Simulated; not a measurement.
# KZnP: reading a single point

```
CELL_PARAMETERS angstrom
4.22279 0.00000 0.00000
-2.11139 3.65704 0.00000
0.00000 0.00000 10.21655
ATOMIC_POSITIONS crystal
K 0.00000 0.00000 0.00000
K 0.00000 0.00000 0.50000
Zn 0.33330 0.66670 0.75000
Zn 0.66660 0.33330 0.25000
P 0.33330 0.66670 0.25000
P 0.66660 0.33330 0.75000
```

Method: r2SCAN, no spin polarisation; PAW, plane waves to 500 eV, 7×7×3 Γ-centred mesh, fermi-dirac occupations (width 0.1 eV), atoms fixed.

Q: Is the cell too large or too small?

A: The pressure is -3.7 GPa (compression positive), so with the atoms held at these fractions the cell would first shrink. The principal stresses -5.1, -5.1, -1.0 GPa differ, so its shape would change too.

Q: Is there a gap, and of what kind?

A: The gap is 1.10 eV, direct at the points sampled.

Q: What is the character of the valence top and the conduction bottom?

A: Within 0.7 eV of the edges, the states project mainly on P p (88 %) below the gap and on P s (32 %), Zn s (25 %) and K s (24 %) above it.

Q: Is it stable against the elements?

A: -0.56 eV an atom against the elements' usual phases (free molecules for gases, crystals otherwise, with no correction for O₂ or N₂), so it is bound against them; other compounds may still compete. Relaxing would lower it.

Origin: a known structure type with other elements, at an estimated volume, so it need not be a known compound.

Cost: the run behind this (6 atoms in its input) took 77 s (wall time) on one thread (processor not recorded). The program was a development build.
